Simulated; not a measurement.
**Relaxing manganese (A15)**

Theory: DFT, PBEsol, plane waves (420 eV) with PAW, scalar-relativistic. (PAW data from PBE, frozen cores regenerated.)

k-point mesh 6×6×6, Fermi-Dirac smearing 0.05 eV, starting moments 3.00 ×8 μB. Cell and atoms relax.

Starting structure:

```yaml
crystal:
  lattice:
    - [4.5467736727, 0.0, 0.0]
    - [0.0, 4.5467736727, 0.0]
    - [0.0, 0.0, 4.5467736727]
  atoms:
    - { symbol: Mn, position: [0.0, 0.0, 0.0], spin: 3.0 }
    - { symbol: Mn, position: [0.5, 0.5, 0.5], spin: 3.0 }
    - { symbol: Mn, position: [0.25, 0.0, 0.5], spin: 3.0 }
    - { symbol: Mn, position: [0.75, 0.0, 0.5], spin: 3.0 }
    - { symbol: Mn, position: [0.5, 0.25, 0.0], spin: 3.0 }
    - { symbol: Mn, position: [0.5, 0.75, 0.0], spin: 3.0 }
    - { symbol: Mn, position: [0.0, 0.5, 0.25], spin: 3.0 }
    - { symbol: Mn, position: [0.0, 0.5, 0.75], spin: 3.0 }
hamiltonian:
  xc: pbesol
  pseudopotentials:
    kind: paw
    paw:
      Mn: "pseudopotentials/Mn.paw"
basis:
  ecutwfc: 420
  fft_grid_basis: typed
kpoints:
  mp_grid: { grid: [6, 6, 6], shift: [0, 0, 0] }
magnetization:
  spin_polarized: true
scf:
  occupations: { method: fermi_dirac, width: 0.05 }
relax:
  max_steps: 60
  f_tol: 0.01
  cell: {}
```

Q: The pressure at the start is -27.5 GPa. By how much does the volume change?

A: From 11.75 to 10.39 Å³ per atom, -11.5 %. The final cell has a = 4.365 Å.

Q: How much energy does the relaxation gain?

A: 136.1 meV per atom.

Path of the relaxation (the plane waves are chosen anew near the end, which can shift the energy a little):

| step | E − E(final) (meV/atom) | V (Å³/atom) | P (GPa) | max force (eV/Å) |
| --- | --- | --- | --- | --- |
| 0 | 136.09 | 11.750 | -27.49 | 0.000 |
| 1 | 6.18 | 10.663 | -7.45 | 0.000 |
| 2 | 0.39 | 10.308 | 2.61 | 0.000 |
| 3 | -0.29 | 10.393 | 0.02 | 0.000 |
| 4 | 0.00 | 10.393 | 0.02 | 0.000 |

Q: Which magnetic state does it end in?

A: non-magnetic.

The PBEsol relaxation behind this (8 atoms in its input) needed 83 s of wall time on 4 threads of Arm Neoverse V2, with a peak memory of 0.65 GiB. The command was `dft run input.yaml --threads 4 --pin off --max-ram 8192MiB --backend cpu --events-out ev --progress --plain --runs-dir out`. The host was shared, and the program was a development build.
